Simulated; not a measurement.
Relaxed free-standing sheet of EuClF:

```yaml
crystal:
  lattice:
    - [4.06459, 0.00000, 0.00000]
    - [-2.03230, 3.52004, 0.00000]
    - [0.00000, 0.00000, 32.00000]
  periodic: [true, true, false]
  atoms:
    - { symbol: Eu, position: [0.00000, 0.00000, 0.50749] }
    - { symbol: F, position: [0.33333, 0.66667, 0.53547] }
    - { symbol: Cl, position: [0.66667, 0.33333, 0.45704] }
```

Theory: DFT PBE+U+D3(BJ), scalar-relativistic, plane waves, PAW. Settings: cutoff 420 eV, Γ-centred mesh 6×6×1 on the computed 3-atom cell, Gaussian smearing of 0.02 eV; U_eff Eu 6.00 eV on the f shells (Löwdin-orthogonalised atomic orbitals); collinear spin with starting moments 7.4 0.0 0.0 μB. No periodic images along c.

```json
{
 "Band gap on the sampled k points": "2.95 eV",
 "Least direct gap": "2.96 eV (nearly direct)",
 "Ionisation potential from the Kohn-Sham band edge": "4.43 eV (top face), 6.67 eV (bottom face)",
 "Electron affinity from the Kohn-Sham band edge": "1.48 eV (top face), 3.72 eV (bottom face)",
 "Moment": "7.00 μB per cell",
 "Bader charges (e)": "Eu1 1.59, F2 -0.84, Cl3 -0.75"
}
```

The state reached may not be the lowest one. Spin-orbit coupling is left out, which matters for the bands of heavy elements. The sheet is a generated trial structure of the 1T type, which may not exist.

Cost: the PBE+U+D3(BJ) single point behind this (3 atoms in its input) took 39 s on 4 threads of Intel Xeon Platinum 8375C (Ice Lake), with a peak memory of 1.3 GiB. Launch command: `dft run input.yaml --threads 4 --pin off --max-ram 10240MiB --backend cpu --events-out ev --progress --plain --runs-dir out`. The host was shared, and the program was a development build.
